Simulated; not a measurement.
SnI2 (fluorite), relaxed with r2SCAN, was run under altered settings. All numbers are computed, without spin polarisation but where a row says otherwise.

```
CELL_PARAMETERS angstrom
0.00000 3.91440 3.91440
3.91440 0.00000 3.91440
3.91440 3.91440 0.00000
ATOMIC_POSITIONS crystal
Sn 0.00000 0.00000 0.00000
I 0.25000 0.25000 0.25000
I 0.75000 0.75000 0.75000
```

The base run's other keys:
```yaml
kpoints:
  mp_grid: { grid: [4, 4, 4] }
hamiltonian:
  xc: hse06
scf:
  occupations: { method: fixed }
  n_extra_bands: 4
```

It takes 13 iterations with 2397 plane waves at 420 eV and 8 k points, and leaves a mean stress of -0.24 GPa. The gap over this mesh is 2.135 eV. It ran on 4 threads of Arm Neoverse N1, on a shared host.

Outcomes, with energy and stress as changes against the base:

| setting | outcome | ΔF (meV/atom) | Δ mean stress (GPa) | gap on the mesh (eV) | iterations | wall time |
| --- | --- | --- | --- | --- | --- | --- |
| PBE hybrid, exx coeff 0.75, omega 0.5 1/Å | converged | – | -0.5 | 2.437 | 16 | 34 s |
| PBE hybrid, exx coeff 0.35, omega 0.3 1/Å | converged | – | -0.1 | 2.195 | 15 | 33 s |
| PBE hybrid, exx coeff 0.3, omega 0.5 1/Å | converged | – | +0.1 | 1.818 | 13 | 29 s |
| PBE hybrid, exx coeff 1.0, unscreened | converged | – | -1.3 | 7.229 | 19 | 37 s |
| PBE hybrid, exx coeff -0.2, unscreened | refused | – | – | – | – | 0.04 s |
| scf.mixing.preconditioner: none | converged | 0.0 | 0.0 | 2.135 | 13 | 28 s |

A dash marks a value that wasn't obtained or can't be compared. Stress is positive in compression. The base took 28 s.

- PBE hybrid, exx coeff 0.75, omega 0.5 1/Å. That is 75 % exact exchange, screened with ω = 0.5 1/Å, against HSE06's 25 % screened at 0.208 1/Å. The mean stress moves by -0.5 GPa and the gap on the mesh by +0.303 eV (to 2.437). Totals of different functionals aren't comparable.
- PBE hybrid, exx coeff 0.35, omega 0.3 1/Å. That is 35 % exact exchange, screened with ω = 0.3 1/Å, against HSE06's 25 % screened at 0.208 1/Å. The mean stress moves by -0.1 GPa and the gap on the mesh by +0.060 eV (to 2.195). Totals of different functionals aren't comparable.
- PBE hybrid, exx coeff 0.3, omega 0.5 1/Å. That is 30 % exact exchange, screened with ω = 0.5 1/Å, against HSE06's 25 % screened at 0.208 1/Å. The mean stress moves by +0.1 GPa and the gap on the mesh by -0.317 eV (to 1.818). Totals of different functionals aren't comparable.
- PBE hybrid, exx coeff 1.0, unscreened. That is 100 % exact exchange, at all ranges, against HSE06's 25 % screened at 0.208 1/Å. The mean stress moves by -1.3 GPa and the gap on the mesh by +5.094 eV (to 7.229). Totals of different functionals aren't comparable.
- PBE hybrid, exx coeff -0.2, unscreened. The input is refused before any iteration. Error: invalid value for `hamiltonian.xc.exx.coeff`: must be finite and in (0, 1]; got -0.2

Within 1 meV an atom, 0.1 GPa and 0.005 eV of the base stay: scf.mixing.preconditioner: none.

No spin-orbit coupling is included; it can move band edges with weight on the heavy atoms by tenths of an eV.

The program warns that its thresholds are loose for a hybrid's stress.

The meshes of the hybrids are coarse, so their gaps aren't converged to the digits shown.
